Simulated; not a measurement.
**Relaxing InP3**

Method: DFT r2SCAN, scalar-relativistic, plane waves, PAW. Cutoff 500 eV, Γ-centred k mesh, Gaussian smearing, no spin polarisation in the final step.

The start puts InP3 on the A15 structure type (Pm-3n, No. 223), with In in place of Si, P in place of Cr, at a guessed volume.

```
In P
1.0
     5.44410    0.00000    0.00000
     0.00000    5.44410    0.00000
     0.00000    0.00000    5.44410
In P
2 6
Cartesian
  0.0000 0.0000 0.0000
  2.7221 2.7221 2.7221
  0.0000 2.7221 1.3610
  0.0000 2.7221 4.0831
  1.3610 0.0000 2.7221
  4.0831 0.0000 2.7221
  2.7221 4.0831 0.0000
  2.7221 1.3610 0.0000
```

Cell and atoms relax at zero pressure; the relaxation can't lower the symmetry of the start. After a coarse first stage the cell is made exact in the group found at 0.06 Å.

The zero of energy is the elements' standard structures at the same level; no fitted shifts are applied.

**Question.** Describe the relaxed structure.

**Answer.** It keeps Pm-3n (No. 223). The result still has the A15 structure. Conventional cell: a = 5.216 Å. In has 12 P at 2.92 Å; P has 2 P at 2.61 Å, 4 In at 2.92 Å and 8 P at 3.19 Å.

```cif
data_structure
_symmetry_space_group_name_H-M 'Pm-3n'
_symmetry_Int_Tables_number 223
_cell_length_a 5.2160
_cell_length_b 5.2160
_cell_length_c 5.2160
_cell_angle_alpha 90.000
_cell_angle_beta 90.000
_cell_angle_gamma 90.000
_cell_volume 141.91
loop_
_atom_site_label
_atom_site_type_symbol
_atom_site_symmetry_multiplicity
_atom_site_Wyckoff_symbol
_atom_site_fract_x
_atom_site_fract_y
_atom_site_fract_z
_atom_site_occupancy
In1 In 2 a 0.00000 0.00000 0.00000 1
P1 P 6 c 0.00000 0.50000 0.25000 1
```

**Question.** What are its volume, energy, density and gap?

**Answer.** The volume per atom is 17.74 Å³. The density is 4.86 g/cm³, the energy over the elements is 0.85 eV/atom and the gap on the 8×8×8 mesh is 0 eV (a metal).

The final run used a 8×8×8 mesh on its 8-atom cell and 0.10 eV smearing. The k mesh leaves about 4 meV/atom of noise in metals. A structure relaxed within its symmetry needn't be a true minimum.

Cost: 3 runs of about 2.8 core-minutes in all, on Arm Neoverse V2 (shared hosts).